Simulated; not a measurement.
Molecular dynamics on a 2×3×1 supercell (24 atoms) of CuF (wurtzite), relaxed with r2SCAN. Forces come from PBE: Langevin thermostat and barostat (NPT), 2200 K, steps of 2 fs. Computed, non-magnetic; the trajectory is short and the cell small, so nothing here is a converged average. The structure comes from a prototype and may be hypothetical.

```yaml
crystal:
  lattice:
    - [5.5795516547, -1.0e-10, 0.0]
    - [-4.184663741, 7.2480502121, 0.0]
    - [0.0, 0.0, 6.7211226217]
  atoms:
    - { symbol: Cu, position: [0.1666666667, 0.2222222222, 0.0459865617] }
    - { symbol: Cu, position: [0.3333333333, 0.1111111111, 0.5459865617] }
    - { symbol: F, position: [0.1666666667, 0.2222222222, 0.3290134383] }
    - { symbol: F, position: [0.3333333333, 0.1111111111, 0.8290134383] }
    - { symbol: Cu, position: [0.1666666667, 0.5555555556, 0.0459865617] }
    - { symbol: Cu, position: [0.3333333333, 0.4444444444, 0.5459865617] }
    - { symbol: F, position: [0.1666666667, 0.5555555556, 0.3290134383] }
    - { symbol: F, position: [0.3333333333, 0.4444444444, 0.8290134383] }
    - { symbol: Cu, position: [0.1666666667, 0.8888888889, 0.0459865617] }
    - { symbol: Cu, position: [0.3333333333, 0.7777777778, 0.5459865617] }
    - { symbol: F, position: [0.1666666667, 0.8888888889, 0.3290134383] }
    - { symbol: F, position: [0.3333333333, 0.7777777778, 0.8290134383] }
    - { symbol: Cu, position: [0.6666666667, 0.2222222222, 0.0459865617] }
    - { symbol: Cu, position: [0.8333333333, 0.1111111111, 0.5459865617] }
    - { symbol: F, position: [0.6666666667, 0.2222222222, 0.3290134383] }
    - { symbol: F, position: [0.8333333333, 0.1111111111, 0.8290134383] }
    - { symbol: Cu, position: [0.6666666667, 0.5555555556, 0.0459865617] }
    - { symbol: Cu, position: [0.8333333333, 0.4444444444, 0.5459865617] }
    - { symbol: F, position: [0.6666666667, 0.5555555556, 0.3290134383] }
    - { symbol: F, position: [0.8333333333, 0.4444444444, 0.8290134383] }
    - { symbol: Cu, position: [0.6666666667, 0.8888888889, 0.0459865617] }
    - { symbol: Cu, position: [0.8333333333, 0.7777777778, 0.5459865617] }
    - { symbol: F, position: [0.6666666667, 0.8888888889, 0.3290134383] }
    - { symbol: F, position: [0.8333333333, 0.7777777778, 0.8290134383] }
kpoints:
  mp_grid: { grid: [4, 2, 2] }
hamiltonian:
  xc: pbe
scf:
  occupations: { method: fermi_dirac, width: 0.19 }
md:
  ensemble: npt_langevin
  temperature: 2200
  timestep: 2.0
  n_steps: 30
  initial_velocities: maxwell_boltzmann
  seed: 8532
```

Run as `dft run input.yaml --threads 4 --pin off --max-ram 3686MiB --backend cpu --events-out ev --progress --plain --runs-dir out`. It ended after 7.7 min on 4 threads of Intel(R) Xeon(R) Processor @ 2.50GHz (Skylake/Cascade Lake) (shared host); peak host memory 1.8 GiB.

```csv
step,t (fs),T (K),free energy F from step 0 (meV/atom),kinetic energy (meV/atom),pressure (GPa),volume (Å³/atom),largest force (eV/Å)
0,0,2108,0.0,272.5,8.80,11.33,0.04
1,2,2062,1.2,266.5,8.80,11.33,0.27
2,4,2035,4.6,263.1,8.90,11.33,0.53
3,6,2040,9.7,263.7,9.10,11.34,0.84
4,8,1895,16.6,244.9,9.21,11.35,1.15
5,10,1989,25.7,257.2,9.74,11.35,1.47
6,12,1800,36.0,232.7,10.01,11.35,1.83
7,14,1713,46.6,221.4,10.39,11.36,2.28
8,16,1721,57.7,222.5,10.84,11.38,2.92
9,18,1571,68.8,203.1,11.09,11.39,3.71
10,20,1570,79.7,202.9,11.47,11.40,4.60
11,22,1448,88.8,187.2,11.62,11.42,5.17
12,24,1321,93.6,170.7,11.60,11.44,5.07
13,26,1324,94.9,171.1,11.58,11.45,4.60
14,28,1429,93.6,184.7,11.57,11.47,3.86
15,30,1501,91.6,194.0,11.50,11.50,3.01
16,32,1479,90.8,191.1,11.34,11.52,2.78
```

The temperature starts at 2108 K, is lowest at step 12 (1321 K, 24 fs) and ends at 1479 K. The thermostat hasn't had time to restore it. The atoms start on their lattice sites with kinetic energy alone, so much of it first passes into potential energy. The job's limit cut the run after 16 of 30 steps.

Positions (Å) and forces (eV/Å) at step 16:
```
cell (Å): 5.611 0.000 0.000; -4.208 7.289 0.000; 0.000 0.000 6.759
Cu   0.154   1.492   0.289     0.024  -0.231   0.966
Cu   1.152   1.202   3.464     1.428  -0.961   1.027
F   -0.173   1.188   2.199    -0.454   0.548  -1.860
F    1.784   0.818   5.205     0.222  -0.038   0.040
Cu  -1.444   3.991   0.277     0.263  -0.463   0.680
Cu  -0.006   3.251   3.770    -0.788   0.090   1.096
F   -1.326   4.105   2.320    -0.519  -0.437  -0.621
F    0.406   2.778   5.703    -0.489   1.624  -0.536
Cu  -2.543   6.147   0.280    -1.239   1.147   2.206
Cu  -1.517   5.571   3.763     0.284  -0.266  -2.192
F   -2.498   6.533   2.191    -0.918  -0.021  -0.273
F   -1.728   5.797   5.488     1.070  -0.359   0.084
Cu   2.593   1.497   0.244    -0.127  -0.119  -0.513
Cu   4.469   0.915   3.894    -0.816  -0.200   0.002
F    2.740   1.891   2.087     0.111  -0.115   0.033
F    4.296   0.902   5.774    -0.330  -0.649  -0.052
Cu   1.560   4.125   0.378    -0.447  -0.233   0.197
Cu   2.678   3.167   3.638     0.626   0.060   0.291
F    1.053   4.137   2.402     1.190  -0.408  -2.086
F    2.982   3.304   5.547     0.307   0.061   0.139
Cu  -0.211   6.527   0.387     0.861  -0.218   0.675
Cu   1.476   5.483   3.700    -0.021   0.800   0.832
F   -0.008   6.424   2.409     0.071   0.141  -0.061
F    1.259   5.599   5.681    -0.309   0.246  -0.075
```
